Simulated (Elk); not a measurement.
# A metal with nuclear charge 40.18 (Zr–Nb)

The nuclei carry fractional charges, and the cell as many electrons: an alchemical model of alloying.

Elk 11.2.3 (with local patches), all-electron APW+lo, PBE, scalar-relativistic bands, R·Kmax = 7.5, lmax = 8, energies extrapolated to zero smearing, Fermi–Dirac smearing of 0.054 eV, spheres of 2.60 bohr, meshes bcc 16×16×16, fcc 15×15×15, hcp 15×15×8; all structures at 19.76 Å³/atom, hcp at c/a = 1.62. For eight real non-magnetic metals such differences agreed with a second LAPW code within 2 meV/atom on the same meshes, but the meshes themselves leave up to 10 meV/atom. N(EF) comes from the interpolated density of states. The volume was set, not relaxed.

```tsv
structure	E − E(bcc, no spin) (meV/atom)	N(EF), interpolated DOS (states/eV/atom)
bcc	0.0	1.58
fcc	36.1	?
hcp	?	1.27
```

Give the missing entry: row "hcp", column "E − E(bcc, no spin) (meV/atom)".

44.3.

Fill in "N(EF), interpolated DOS (states/eV/atom)" for the row "fcc".

1.33.

Run times: 3 timed runs behind this took 12 to 30 s of wall time each, on one thread of Arm Neoverse V1. Launch command: `OMP_NUM_THREADS=1 elk`. The hosts were shared with other jobs.
